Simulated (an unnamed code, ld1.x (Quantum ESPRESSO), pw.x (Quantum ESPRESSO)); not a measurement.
**Equation-of-state test of one PAW potential (scandium)**

```
Element                 : Sc (Z = 21)
Generator               : ld1.x (Quantum ESPRESSO) 7.5
Type                    : PAW
Functional              : PBEsol
Relativity              : scalar-relativistic
Frozen core             : [Ne]
Valence charge          : 11
Reference configuration : 3s2 3p6 3d1 4s2 4p0
Partial waves           : 3s (bound): rcut 1.80, rcutus 2.25 bohr; 4s (bound): rcut 1.80, rcutus 2.25 bohr; 3p (bound): rcut 1.70, rcutus 2.15 bohr; 4p (bound, empty): rcut 1.70, rcutus 2.15 bohr; 3d (bound): rcut 1.50, rcutus 1.65 bohr; 3d channel at 1.5 Ry: rcut 1.50, rcutus 1.65 bohr
Local potential         : all-electron potential smoothed inside 1.25 bohr (lloc = -1)
Core correction         : Bessel-smoothed model core inside 1.55 bohr
Augmentation charge     : PSQ, inside the norm-conserving radii
```

Atomic tests: configuration tests: test run stopped at test 4 of 7 (negative rho), 1 before it not solved; lowest eigenvalue of the overlap operator: -1.21 (p channel); it is negative, so in a basis up to 400 Ry S is not positive definite; density cutoff estimated by the generator: 199 Ry.

Crystal test: bcc Sc in pw.x 7.5, no spin, 13³ k-points, Fermi–Dirac smearing 0.01 Ry, cutoffs 50/400 Ry. The lattice is a test structure that the element need not adopt, and mesh and smearing are coarse.

pw.x input:

```
&control
  calculation='scf', prefix='x', pseudo_dir='./', outdir='./tmp', tstress=.true., disk_io='none'
/
&system
  ibrav=0, nat=1, ntyp=1, ecutwfc=50, ecutrho=400, nbnd=13,
  occupations='smearing', smearing='fd', degauss=0.01
/
&electrons
  conv_thr=1e-09, mixing_beta=0.4, electron_maxstep=70
/
ATOMIC_SPECIES
Sc 1.0 Sc.UPF
CELL_PARAMETERS angstrom
  -1.81674195 1.81674195 1.81674195
  1.81674195 -1.81674195 1.81674195
  1.81674195 1.81674195 -1.81674195
ATOMIC_POSITIONS crystal
Sc 0.0000 0.0000 0.0000
K_POINTS automatic
13 13 13 0 0 0
```

```bash
pw.x < Sc.scf.in > Sc.scf.out
```

Q: How does the run end?

A: Failed (cdiaghg: S matrix not positive definite). The atomic test gives a lowest overlap eigenvalue of -1.21 in the p channel. The ghost test of this file was not conclusive. Its overlap operator is not positive definite. Atomic configuration tests: test run stopped at test 4 of 7 (negative rho), 1 before it not solved. The log shows:

```
Message from routine setup:
     using ibrav=0 with symmetry is DISCOURAGED, use correct ibrav instead
     lattice parameter (alat)  =       5.9464  a.u.
     unit-cell volume          =     161.8588 (a.u.)^3
     number of electrons       =        11.00
     number of Kohn-Sham states=           13
     kinetic-energy cutoff     =      50.0000  Ry
     charge density cutoff     =     400.0000  Ry
     scf convergence threshold =      1.0E-09
     Exchange-correlation= SLA  PW   PSX  PSC
     number of k points=    84  Fermi-Dirac smearing, width (Ry)=  0.0100
     iteration #  1     ecut=    50.00 Ry     beta= 0.40
     Error in routine cdiaghg (50):
     S matrix not positive definite
```
